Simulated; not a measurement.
# Structure optimisation: bismuth, A15

Level of theory: DFT, PBE, plane waves (420 eV) with PAW, scalar-relativistic.

k-point mesh 4×4×4, Fermi-Dirac smearing 0.1 eV, no spin polarisation. Cell and atoms relax.

Starting structure:

```yaml
crystal:
  lattice:
    - [6.3396140996, 0.0, 0.0]
    - [0.0, 6.3396140996, 0.0]
    - [0.0, 0.0, 6.3396140996]
  atoms:
    - { symbol: Bi, position: [0.0, 0.0, 0.0] }
    - { symbol: Bi, position: [0.5, 0.5, 0.5] }
    - { symbol: Bi, position: [0.25, 0.0, 0.5] }
    - { symbol: Bi, position: [0.75, 0.0, 0.5] }
    - { symbol: Bi, position: [0.5, 0.25, 0.0] }
    - { symbol: Bi, position: [0.5, 0.75, 0.0] }
    - { symbol: Bi, position: [0.0, 0.5, 0.25] }
    - { symbol: Bi, position: [0.0, 0.5, 0.75] }
hamiltonian:
  xc: pbe
  pseudopotentials:
    kind: paw
    paw:
      Bi: "pseudopotentials/Bi.paw"
basis:
  ecutwfc: 420
  fft_grid_basis: typed
kpoints:
  mp_grid: { grid: [4, 4, 4], shift: [0, 0, 0] }
magnetization:
  spin_polarized: false
scf:
  occupations: { method: fermi_dirac, width: 0.1 }
relax:
  max_steps: 60
  f_tol: 0.01
  cell: {}
```

What cell does the relaxation end in?

Pm-3n with a = 6.385 Å; 32.54 Å³ per atom against 31.85 at the start (2.2 %).

How much energy does the relaxation gain?

2.2 meV per atom.

The PBE relaxation behind this (8 atoms in its input) took 31 s of wall time on 2 threads (processor not recorded). The program was a development build.
